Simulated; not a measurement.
Theory: DFT PBE, scalar-relativistic, plane waves, PAW. All cells share a 420 eV cutoff and Γ-centred k meshes spaced about 0.3 Å⁻¹ or finer (0.25 for metals, 2π included). No spin polarisation.

All energies are static (0 K, no zero-point motion).

Two forms of Cd₃O were relaxed alike.

A.

```
Cd O
1.0
     3.34125    0.00000    0.00000
     0.00000    3.34125    0.00000
     0.00000    0.00000   13.37213
Cd O
6 2
Direct
  0.00000 0.50000 0.90884
  0.50000 0.00000 0.09116
  0.00000 0.50000 0.27698
  0.50000 0.00000 0.72302
  0.00000 0.50000 0.57775
  0.50000 0.00000 0.42225
  0.50000 0.00000 0.91021
  0.00000 0.50000 0.08979
```

B.

```
Cd O
1.0
     5.29205    0.00000    0.00000
    -2.64602    4.58305    0.00000
     0.00000    0.00000    6.28280
Cd O
6 2
Direct
  0.65266 0.00000 0.75000
  0.34734 0.34734 0.75000
  0.00000 0.34734 0.25000
  0.34734 0.00000 0.25000
  0.65266 0.65266 0.25000
  0.00000 0.65266 0.75000
  0.00000 0.00000 0.00000
  0.00000 0.00000 0.50000
```

Question: Which would you expect to be lower, and how large is the difference?

Answer: A is lower, by 23 meV/atom. A has space group P4/nmm (No. 129), 18.7 Å³/atom and no gap on its mesh; B has space group P6_3/mcm (No. 193), 19.0 Å³/atom and no gap. Counting Cd atoms around O (those within 1.25 times the shortest such distance or 1.15 times the sum of covalent radii, 1.27 where that leaves under three), A and B both have O 6. Both come from trial cells of a structure search, whose lowest cell (P-3m1, 18.5 Å³/atom) lies 48 meV/atom below the lower of the two.

For metals, differences of a few meV/atom aren't resolved. Trial moments fell under 0.15 μB along the way in P4/nmm and P6_3/mcm; another start might hold them. Cells relaxed within their symmetry can be saddle points. Some structure types and database cells were kept out of the candidates from the start, so a known form may be missing.

Wall times with 8 atoms in the input, where recorded: PBE single point (4 runs), 19 to 21 s each; PBE cell relaxation (3 runs), 38 to 95 s each. They ran on one thread of AMD EPYC 9R45 (Zen 5). Launch command: `dft run input.yaml --threads 1 --pin off --max-ram 2560MiB --backend cpu --events-out ev --progress --plain --runs-dir out`. This isn't a like-for-like benchmark. The hosts were shared, so the times are rough. The program was a development build.
